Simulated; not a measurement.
Method: DFT PBE, scalar-relativistic, plane waves, PAW. Settings: cutoff 420 eV, Γ-centred meshes spaced at most about 0.3 Å⁻¹, and about 0.25 Å⁻¹ or finer for metals (2π included), Gaussian smearing. No spin polarisation in the final relaxations.

All energies are static (0 K, no zero-point motion).

Compare these two cells of HfCl₄F, each relaxed at this level.

1. Space group P4/mmm (No. 123), tetragonal, a = 4.245 Å, c = 7.551 Å. Around Hf lie 2 Cl at 2.29 Å; around Cl on its first site lie 1 F at 2.41 Å and 1 Cl at 2.72 Å; Cl on its second site has 1 Hf at 2.29 Å; F is surrounded by 2 Cl at 2.41 Å (long contacts).

2. Space group P-6m2 (No. 187), hexagonal, a = 3.315 Å, c = 13.154 Å. Around Hf lie 6 Cl at 2.57 Å; around Cl on its first site lie 3 F at 2.64 Å (long contacts); Cl on its second site is surrounded by 3 Hf at 2.57 Å; F has 6 Cl at 2.64 Å and 6 F at 3.32 Å (long contacts).

Task: Which is lower in energy, and by how much?

Result: Cell 1 is lower, by 160 meV/atom. Cell 1 has space group P4/mmm (No. 123), 22.7 Å³/atom and no gap on its mesh; cell 2 has space group P-6m2 (No. 187), 20.9 Å³/atom and no gap. Counting Cl or Hf atoms around F (for each partner element, those within 1.25 times its shortest distance or 1.15 times the sum of covalent radii, where it is the nearest in units of that sum or under 1.3; the shortest distance is added where it is long for a bond), cell 1 has F 2 from 2.4 Å and cell 2 has F 6 from 2.6 Å. Both come from invented guesses. A third cell relaxed alike, in P4/mmm, lies 0.54 eV/atom below the lower of the two.

Weakly bound directions are ill-defined at this level, which has no dispersion term (P-6m2), and this can change margins and order among such cells. Spin–orbit coupling, which can matter for Hf, is left out. In P4/mmm, P-6m2 an odd number of electrons in the primitive cell allows no gap without spin; a larger cell or a magnetic state could open one. A magnetic state wasn't ruled out in cells without spin, among them P-6m2. Cells relaxed within their symmetry can be saddle points.

Timing: 3 of the runs behind this (PBE cell relaxation; inputs of 6 atoms) took 91 s to 2.3 min of wall time each, on one thread of Intel Xeon Platinum 8259CL (Skylake/Cascade Lake). Launch command: `dft run input.yaml --threads 1 --pin off --max-ram 2560MiB --backend cpu --events-out ev --progress --plain --runs-dir out`. The hosts were shared with other jobs. The program was a development build.
